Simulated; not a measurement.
## SrSO$_{3}$, a known structure type with other elements, at an estimated volume

```
Sr S O
1.0
     6.44212    0.00000    0.00000
     0.00000    5.36818    0.00000
    -1.30764    0.00000    4.16784
Sr S O
2 2 6
Direct
  0.70160 0.25000 0.34730
  0.29840 0.75000 0.65270
  0.15660 0.25000 0.06390
  0.84340 0.75000 0.93610
  0.10810 0.25000 0.67350
  0.89190 0.75000 0.32650
  0.32870 0.48550 0.17430
  0.67130 0.98550 0.82570
  0.67130 0.51450 0.82570
  0.32870 0.01450 0.17430
```

The numbers come from plane-wave PAW DFT: r2SCAN, no spin polarisation, 500 eV, 4×5×6 Γ-centred k points, fermi-dirac occupations (width 0.1 eV). Nothing was relaxed.

(1) Is the cell too large or too small?

(2) Give the Bader charges.

(3) Which orbitals make up the band edges?

(4) Where is the largest force?

(5) Is there a gap, and of what kind?

(6) What is the formation energy?

Origin: a known structure type with other elements, at an estimated volume, so it need not be a known compound. Caveats: atoms or cell far from equilibrium.

## Answers

(1) The pressure is -9.9 GPa (compression positive), so with the atoms held at these fractions the cell would first shrink; the forces are large, so a full relaxation may end otherwise. The principal stresses -11.4, -11.3, -6.8 GPa differ, so its shape would change too.

(2) Bader charges in e: Sr +1.69, S +2.05, O -1.25. In the mean S gives up most and O takes most.

(3) Within 0.7 eV of the edges, the states project mainly on O p (77 %) below the gap and on S p (48 %) and O p (32 %) above it.

(4) The largest is on S3 (and as large on other atoms): 5.17 eV/Å, components (4.89, 0.00, -1.68). It makes 64° with the line to a nearest neighbour, O5 at 1.64 Å.

(5) The gap is 4.20 eV, direct at the points sampled. A semilocal functional usually gives too small a gap.

(6) -2.22 eV an atom against the elements' usual phases (free molecules for gases, crystals otherwise, with no correction for O₂ or N₂), so it is bound against them; other compounds may still compete. Relaxing would lower it.

The run behind this (10 atoms in its input) needed 86 s of wall time on one thread (processor not recorded). The program was a development build.
